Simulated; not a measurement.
**TaRu from its elements: all-electron against pseudopotential results**

```
CELL_PARAMETERS angstrom
3.05625 0.00000 0.00000
0.00000 3.05625 0.00000
0.00000 0.00000 3.42393
ATOMIC_POSITIONS crystal
Ta 0.50000 0.50000 0.50000
Ru 0.00000 0.00000 0.00000
```

The cell comes from a relaxation on PAW files under the same functional, begun from a database entry that needn't be the ground state.

All numbers are PBE results (scalar-relativistic) from the program, with a Γ-centred 13×13×12 k mesh, Fermi–Dirac smearing of 0.05 eV, no spin polarisation. Methods: LAPW: all electrons, basis error target 0.5 meV/atom; PAW: frozen-core files, cutoff 420 eV; norm-conserving: pseudopotentials, cutoff 1143 eV.

The elements are taken as Ru hcp, Ta bcc, each relaxed on PAW files under the same functional and computed by the same method as the compound; zero-point and thermal terms are left out.

Spin–orbit coupling is left out, which matters for the heavy atoms. The norm-conserving files are those that the library serves for this functional.

Q: What is the formation energy by LAPW, and how far do the other methods lie from it?

A: -0.305 eV/atom; PAW -2.6 meV/atom; norm-conserving +0.7 meV/atom. The compound is bound against these elements; other compounds of the system weren't compared.

Q: Give the LAPW value for one formula unit in kJ/mol.

A: -0.305 eV/atom × 2 atoms × 96.485 kJ/(mol·eV) = -58.9 kJ/mol, at zero temperature and without zero-point motion.

Time and hardware: 3 timed runs behind this (inputs of 2 atoms) took 4 to 67 s of wall time each, on one thread of Intel Xeon 6975P-C (Granite Rapids). Launch command: `dft run input.yaml --threads 1 --pin off --max-ram 2048MiB --backend cpu --events-out ev --progress --plain --runs-dir out`. The hosts were shared, and the program was a development build.
